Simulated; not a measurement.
Computed with DFT PBE, scalar-relativistic, plane waves, PAW. All cells share a 420 eV cutoff and Γ-centred k meshes spaced at most about 0.3 Å⁻¹ (about 0.25 or finer for metals, 2π included). No spin polarisation.

All energies are static (0 K, no zero-point motion).

Two forms of Cs₂Rb were relaxed alike.

A.

Space group R-3m:H (No. 166). a = 5.413 Å, b = 5.413 Å, c = 39.036 Å, α = 90.00°, β = 90.00°, γ = 120.00°
| atom | site | symmetry | x | y | z |
| --- | --- | --- | --- | --- | --- |
| Cs | 6c | 3m | 0.0000 | 0.0000 | 0.7751 |
| Rb | 3a | -3m | 0.0000 | 0.0000 | 0.0000 |

B.

Space group Fd-3m:1 (No. 227). a = 13.925 Å, b = 13.925 Å, c = 13.925 Å, α = 90.00°, β = 90.00°, γ = 90.00°
```
atom  site  symmetry       x       y       z
  Cs   16c      .-3m  0.1250  0.1250  0.1250
  Rb    8b      -43m  0.0000  0.0000  0.5000
```

Question: Which would you expect to be lower, and how large is the difference?

Answer: A is lower, by 45 meV/atom. A has space group R-3m (No. 166), 110.1 Å³/atom and no gap on its mesh; B has the cubic Laves (C15) type, space group Fd-3m (No. 227), 112.5 Å³/atom and no gap. Counting all near atoms (those within 1.25 times the shortest distance at each site; a plus sign parts nearer from farther groups), A has Cs 12, Rb 12 and B has Cs 6+6, Rb 16. Both come from invented guesses.

Cells relaxed within their symmetry can be saddle points.
